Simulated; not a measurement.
# InRh: projected density of states with PBE

Aim: the projected density of states of InRh with PBE.

All numbers are computed with an electronic-structure code; they aren't measurements. Logs are shortened: lines on timing, memory, paths and dates and some standing lists are left out, and cuts for length are marked.

### 1 The sheet as given

The cell holds a sheet with vacuum, 2 atoms: a = 4.427 Å, b = 4.427 Å, c = 23.800 Å, α = 90.00°, β = 90.00°, γ = 120.00°.

The cell was built by a generator and needn't be a form met in nature.

### 2 Projected density of states, PBE

Input file input.yaml:

```yaml
crystal:
  lattice:
    - [4.42688, 0.0, 0.0]
    - [-2.21344, 3.83379, 0.0]
    - [0.0, 0.0, 23.8]
  atoms:
    - { symbol: In, position: [0.0, 0.0, 0.29412] }
    - { symbol: Rh, position: [0.66667, 0.33333, 0.29412] }
kpoints:
  mp_grid: { grid: [7, 7, 1] }
  band_path:
    path:
      - [0.0, 0.0, 0.0]
      - [0.5, 0.0, 0.0]
      - [0.3333333333, 0.3333333333, 0.0]
      - [0.0, 0.0, 0.0]
      - [0.0, 0.0, 0.5]
      - [0.5, 0.0, 0.5]
      - [0.3333333333, 0.3333333333, 0.5]
      - [0.0, 0.0, 0.5]
    npoints: 12
scf:
  occupations: { method: fermi_dirac, width: 0.05 }
hamiltonian:
  xc: pbe
  pseudopotentials: { kind: all_electron, lapw: { basis_error: 0.002 } }
output:
  forces: true
  stress: true
  eigenvalues: true
  fatbands: true
  dos: { projected: true, de: 0.2, e_range: [-14, 6] }
  populations: true
```

Potentials or basis: all-electron LAPW, scalar-relativistic.

Launch:

```sh
$ dft run input.yaml --threads 4 --pin off --max-ram 12288MiB --backend cpu --events-out ev --progress --plain --runs-dir out
```

The program printed:

```text
Warning: the atoms were moved onto the symmetric positions of the space group found under crystal.symmetry.tolerance 1.0e-5 (fractional; no operation is sought that the atoms, as they stand in a round, miss by more than twice it, and no atom is moved by as much as it), and the run uses the moved positions. Before a round's move an operation carried an atom to 2.21e-5 Å from where it should land, the largest such distance. Atom 1 (counting from 0) moved farthest, by 2.56e-5 Å; the longest move in fractions of the cell, of whichever atom, is 0.47 of the tolerance, in 1 round. To run the atoms as typed, lower crystal.symmetry.tolerance until the operations that they miss are no longer found, or set crystal.symmetry.detect: false (a key that needs symmetry detection or time reversal refuses this as the deck is read). The positions used, in the order of the run's atom list: position: [5.5510939473021013e-17, -1.8503646491007004e-17, 0.29412]; position: [0.6666666666666667, 0.3333333333333333, 0.29412]; The lattice was moved too: crystal.lattice keeps the space group found at crystal.symmetry.tolerance 1.0e-5 only nearly: the operation that it misses by the most changes a squared length by the fraction 2.44e-7. The run uses the lattice that is a stretch of the typed one, with no rotation, onto the one that keeps every operation to a double's rounding (on a very oblique basis the stretch itself rounds by more); the deck's lattice vector that moved farthest moved by 3.11e-7 Å. To run the lattice as typed, set crystal.symmetry.tolerance under 2.43e-7, the least fraction by which an operation that the lattice misses changes a squared length (the same key also sets how far an atom may lie from its image, so lowering it can lose operations that the atoms keep only within it), or set crystal.symmetry.detect: false, as for the atoms. crystal.lattice made exact, in Å and degrees: [[4.4268796885165065, 0.0, 0.0], [-2.2134398442582532, 3.833790269752637, 0.0], [0.0, 0.0, 23.8]]. Pasted over the deck's crystal.lattice, beside positions in fractional coordinates, it runs the same cell (given as lengths and angles, that cell in the form's own orientation, a rigid turn of the misfit's size from the one run here, for which a checkpoint.post_process_only pass over this run's state can be refused: where this run relaxes nothing, give such a pass this deck's own crystal.lattice, as typed; behind a relaxation, as crystal.lattice, the state's own cell, identity.cell in its checkpoint.json), and a matrix so pasted ends this notice, except on a very skew basis of the lattice, where the rounding of the pasted numbers themselves can read as a misfit: the cell is then moved again, and that move is told again. The lattice as run is in this notice's lattice.as_run_ang field (Run.prep()["deck_notices"] in Python, the deck_notice line of an events file, deck_notices of dft run --dry-run=json, or deck_notices in record.json in the deck's checkpoint.write directory).
Warning: RAYON_NUM_THREADS=4 ignored (pool sized by the plan → 4); use --threads N
In: projections on atomic orbitals take those of the free atom 1s2 2s2 2p6 3s2 3p6 3d10 4s2 4p6 4d10 5s2 5p1, of charge +0.00 (hamiltonian.pseudopotentials.projection_atoms)
Rh: projections on atomic orbitals take those of the free atom 1s2 2s2 2p6 3s2 3p6 3d10 4s2 4p6 4d8 5s1, of charge +0.00 (hamiltonian.pseudopotentials.projection_atoms)
LAPW: plane waves up to 8.763 Å⁻¹, error target 2.0e-3 eV per atom; small_component_spin mean_spin; Rh in spheres of 1.268 Å, 27 of its electrons in bands, Dirac shells []; In in spheres of 1.288 Å, 21 of its electrons in bands, Dirac shells [] (how accurate: hamiltonian.pseudopotentials.lapw.basis_error, Limitations)
Engine: dft, x86_64-unknown-linux-gnu
Pseudopotentials: kind: all_electron
Pseudopotential: In, LAPW, valence charge 21, lapw/all_electron/scalar/gaussian/In, Koelling and Harmon's equation, gaussian nucleus
Pseudopotential: Rh, LAPW, valence charge 27, lapw/all_electron/scalar/gaussian/Rh, Koelling and Harmon's equation, gaussian nucleus
Functional definition: PBE
  parameter kappa = 0.804
  parameter beta = 0.06672455060314922
  exchange = pbe_x(kappa = kappa, mu = beta*pi^2/3)
  correlation = pbe_c(beta = beta)
Crystal: 2 atoms, lattice volume = 403.927 Å³
Basis set: ecut = 292.5499655337356 eV, 4603 PW (Γ), exchange–correlation at level 2
Bands: 29, of which v1, the nominal top of the filled ones, is band 24 counted from 1 (23 counted from 0)
Symmetry: 12 space group operations
Space group: P-6m2 (ITA 187), of the structure as read, at distance tolerance 7.4e-5 Å
k-points: 8 of 49 (time reversal used)
Non-local potential: In, projectors of the file, none
Non-local potential: Rh, projectors of the file, none
Initial density: superposition of atomic densities (neutral atoms: chi_scale 0, normalization atom)
Initial wavefunctions: plane waves of lowest kinetic energy (no species holds an atomic orbital)
Functional: x = pbe(κ = 0.804, μ = 0.2195149727645171), c = pbe(β = 0.06672455060314922)
iter 1 solved again at ethr=3.36e-3 eV; its pass at ethr=1.00e-1 eV (dr2=1.61e0 eV) is discarded
SCF iter   1: F=—  HF=-290231.353212 eV  |F-HF|=—  |Δ(HF+E_count)|=         —  Δρ=1.23e-2  dr2=1.62e0  ethr=3.36e-3  ⟨swp⟩=2.4  Hψ=1445  notcnv=0
preconditioner: auto → LDOS  [insulator: Δε(μ)=0.398 eV  Ē_g=11.014 eV  σ=0.050 eV  W_gap=0.96  n_scr=56 (ndim 8)  ℏωp=8.7 eV  f_vac=0.802  D(μ)=0.19/eV (n_scr^D=2)  ε∞_Penn≈1.6  β→1.0]
SCF iter   2: F=—  HF=-290231.302615 eV  |F-HF|=—  |Δ(HF+E_count)|=   5.06e-2  Δρ=1.31e-2  dr2=1.55e0  ethr=3.36e-3  ⟨swp⟩=3.2  Hψ=778  notcnv=0
iter 3 solved again at ethr=2.72e-4 eV; its pass at ethr=3.22e-3 eV (dr2=1.30e-1 eV) is discarded
SCF iter   3: F=—  HF=-290230.912916 eV  |F-HF|=—  |Δ(HF+E_count)|=   3.90e-1  Δρ=3.37e-3  dr2=1.31e-1  ethr=2.72e-4  ⟨swp⟩=2.1  Hψ=1184  notcnv=0
SCF iter   4: F=—  HF=-290230.878711 eV  |F-HF|=—  |Δ(HF+E_count)|=   3.42e-2  Δρ=9.94e-4  dr2=8.94e-3  ethr=2.72e-4  ⟨swp⟩=2.8  Hψ=707  notcnv=0
SCF iter   5: F=—  HF=-290230.877309 eV  |F-HF|=—  |Δ(HF+E_count)|=         —  Δρ=2.06e-4  dr2=3.80e-4  ethr=1.86e-5  ⟨swp⟩=2.6  Hψ=675  notcnv=0
the basis was enlarged: its passes take 130.3 KiB over the memory plan, 4 of 4 planned eigensolver slots
SCF iter   6: F=—  HF=-290230.877403 eV  |F-HF|=—  |Δ(HF+E_count)|=   9.40e-5  Δρ=5.71e-5  dr2=1.45e-5  ethr=7.91e-7  ⟨swp⟩=3.0  Hψ=727  notcnv=0
SCF iter   7: F=—  HF=-290230.877425 eV  |F-HF|=—  |Δ(HF+E_count)|=   2.19e-5  Δρ=1.97e-5  dr2=2.38e-6  ethr=3.01e-8  ⟨swp⟩=3.0  Hψ=698  notcnv=0
SCF iter   8: F=—  HF=-290230.877427 eV  |F-HF|=—  |Δ(HF+E_count)|=   2.53e-6  Δρ=5.01e-6  dr2=2.14e-7  ethr=4.96e-9  ⟨swp⟩=3.0  Hψ=701  notcnv=0
SCF iter   9: F=-290230.877427 eV  HF=-290230.877427 eV  |F-HF|=1.00e-8  |Δ(HF+E_count)|=   3.27e-8  Δρ=1.78e-6  dr2=2.15e-8  ethr=4.46e-10  ⟨swp⟩=3.0  Hψ=687  notcnv=0
SCF 1 converged in 9 iterations: F = -290230.877427 eV  dr2 = 2.15e-8
NSCF: frozen V_eff on 85 k-points
SCF converged after 9 iterations
Free energy (F): -290230.877427 eV
Harris-Foulkes:  -290230.877427 eV  (|F-HF|=1.00e-8)
Internal energy: -290230.865497 eV  (E = F + TS)
E sigma→0 (E₀):  -290230.871462 eV
Entropy (-TS):   -0.011930 eV (-5.965 meV/atom)
Fermi energy:    -2.557710 eV
--- Per-component energies (eV) ---
  E_band       = -4314.025212
  E_kinetic    = 303603.999933
  E_xc         = -8132.919815
  E_electrostatic = -585701.945615  (all electrons and nuclei)
  E_smearing   = -0.011930  (= −TS)
  E_closure    = 0.000000  (closes the sum)
  E_atoms      = -290223.452747  (free atoms, spherical and without spin; not in F)
  Σ components = -290230.877427   (vs F -290230.877427, Δ=0.00e0)
  Basis errors (estimates in eV, not in F): energy 1.0e-3 per atom: plane waves 9.5e-4 (5.9e-4 summed), levels above the bands 1.2e-45, relativity 1.6e-7, radial functions 6.7e-5, core shells 1.7e-6; eigenvalues (radial functions only) 2.7e-6; not estimated: angular momenta, meshes, grids; target (lapw.basis_error) 2.0e-3; muffin-tin radii Rh 1.268 Å, In 1.288 Å
--- Forces (eV/Å), atoms counted from 1 ---
  atom   1  In    -0.00000000    -0.00000000     0.00000000
  atom   2  Rh     0.00000000     0.00000000    -0.00000000
  max |Σ_I F_I| component: 1.39e-17 eV/Å
--- Stress (GPa, compression-positive) ---
        0.009685       0.000000       0.000000
       -0.000000       0.009685       0.000000
        0.000000       0.000000       0.000158
  P = ⅓ Tr σ = 0.0065 GPa (0.065 kbar)
--- Band table (eV; the first three rows and the last of 8) ---
  k-point 0: bands = ["-297.2724", "-297.2724", "-297.0930", "-297.0930", "-297.0496", "-117.2501", "-79.1800", "-75.7911", "-75.7054", "-75.7054", "-47.3070", "-47.3070", "-46.8650", "-16.4148", "-16.3285", "-16.3285", "-16.3229", "-16.3229", "-8.2005", "-4.3224", "-4.3224", "-2.9411", "-2.9411", "-2.8121", "-1.9608", "1.6844", "2.1051", "2.2787", "3.0786"]
  k-point 1: bands = ["-297.2724", "-297.2724", "-297.0930", "-297.0930", "-297.0496", "-117.2501", "-79.1801", "-75.7911", "-75.7054", "-75.7052", "-47.3073", "-47.3069", "-46.8650", "-16.4105", "-16.3333", "-16.3296", "-16.3292", "-16.3266", "-8.0157", "-4.3529", "-4.1954", "-3.1600", "-2.9448", "-2.7956", "-1.5282", "1.6103", "1.9200", "2.3149", "2.4890"]
  k-point 2: bands = ["-297.2724", "-297.2724", "-297.0930", "-297.0930", "-297.0496", "-117.2501", "-79.1804", "-75.7911", "-75.7054", "-75.7048", "-47.3080", "-47.3067", "-46.8650", "-16.4006", "-16.3572", "-16.3348", "-16.3321", "-16.3310", "-7.5342", "-4.3474", "-3.8634", "-3.4279", "-2.9530", "-2.7628", "-0.6452", "-0.5689", "1.3459", "2.4803", "2.9161"]
  k-point 7: bands = ["-297.2724", "-297.2724", "-297.0930", "-297.0930", "-297.0496", "-117.2501", "-79.1807", "-75.7911", "-75.7054", "-75.7043", "-47.3086", "-47.3067", "-46.8650", "-16.3878", "-16.3800", "-16.3512", "-16.3405", "-16.3275", "-6.8524", "-3.8508", "-3.5380", "-3.2026", "-3.0572", "-2.7326", "-2.2556", "-1.5376", "0.9563", "2.5272", "4.0664"]
--- Löwdin populations: 2 sites ---
  site symbol       q [e]
     0     In     48.7911
     1     Rh     45.1413
  spilling = 0.000719 (of n_electrons = 94.000000)
```

Wall time 98 s (4 threads of Intel Xeon at 2.50GHz (Skylake/Cascade Lake), shared host); peak memory 1 GiB.

Results:

```yaml
Free_energy: -290230.8774 eV
Band_gap_along_the_path: none (metal or under the smearing width)
Loewdin_charges: In +0.21; Rh -0.14 e
Work_function: 4.66 eV
```

Levels at the corners of the path, in eV from the Fermi level:
```tsv
point	band 22	band 23	band 24	band 25	band 26	band 27
Γ	-0.38	-0.38	-0.25	0.60	4.24	4.66
M	-0.91	-0.40	-0.31	0.12	2.92	3.14
K	-0.78	-0.52	0.11	0.21	0.46	3.83
Γ	-0.38	-0.38	-0.25	0.60	4.24	4.66
A	-0.38	-0.38	-0.25	0.60	4.25	4.57
L	-0.91	-0.40	-0.31	0.12	2.92	3.14
H	-0.78	-0.52	0.11	0.21	0.46	3.83
A	-0.38	-0.38	-0.25	0.60	4.25	4.57
```

States per cell in windows of 1 eV (zero at the Fermi level; states under -8 eV left out):
| from (eV) | total | Rh2 4d | In1 5p | In1 5s | Rh2 5s | In1 4d | Rh2 4p |
| --- | --- | --- | --- | --- | --- | --- | --- |
| -8.0 | 0.00 | 0.00 | 0.00 | 0.00 | 0.00 | 0.00 | 0.00 |
| -7.0 | 0.00 | 0.00 | 0.00 | 0.00 | 0.00 | 0.00 | 0.00 |
| -6.0 | 0.55 | 0.05 | 0.02 | 0.32 | 0.15 | 0.00 | 0.00 |
| -5.0 | 1.45 | 0.24 | 0.04 | 1.00 | 0.15 | 0.00 | 0.00 |
| -4.0 | 0.00 | 0.00 | 0.00 | 0.00 | 0.00 | 0.00 | 0.00 |
| -3.0 | 0.00 | 0.00 | 0.00 | 0.00 | 0.00 | 0.00 | 0.00 |
| -2.0 | 3.72 | 2.66 | 0.85 | 0.04 | 0.11 | 0.01 | 0.00 |
| -1.0 | 6.28 | 5.69 | 0.37 | 0.07 | 0.10 | 0.02 | 0.00 |
| 0.0 | 1.13 | 0.43 | 0.38 | 0.09 | 0.20 | 0.00 | 0.00 |
| 1.0 | 1.25 | 0.23 | 0.83 | 0.07 | 0.06 | 0.00 | 0.00 |
| 2.0 | 1.73 | 0.24 | 1.20 | 0.10 | 0.05 | 0.00 | 0.01 |
| 3.0 | 1.38 | 0.17 | 1.00 | 0.04 | 0.02 | 0.00 | 0.00 |
| 4.0 | 1.20 | 0.04 | 0.16 | 0.02 | 0.02 | 0.00 | 0.00 |
| 5.0 | 2.58 | 0.02 | 0.09 | 0.00 | 0.01 | 0.00 | 0.00 |

Caveat: spin-orbit coupling is left out, which moves the levels of the heavy elements; the density of states is complete only up to the lowest level of the last band computed.

### 3 For comparison

An earlier run on the cell as given: functional PBE; potentials or basis all-electron LAPW, scalar-relativistic; cutoff 315 eV (chosen from the basis error); basis error allowed 0.001 eV/atom; k mesh 7 × 7 × 1; occupations fermi-dirac, width 0.05 eV; no spin polarisation.

* Loewdin charges: In +0.21; Rh -0.14 e
* Work function: 4.66 eV
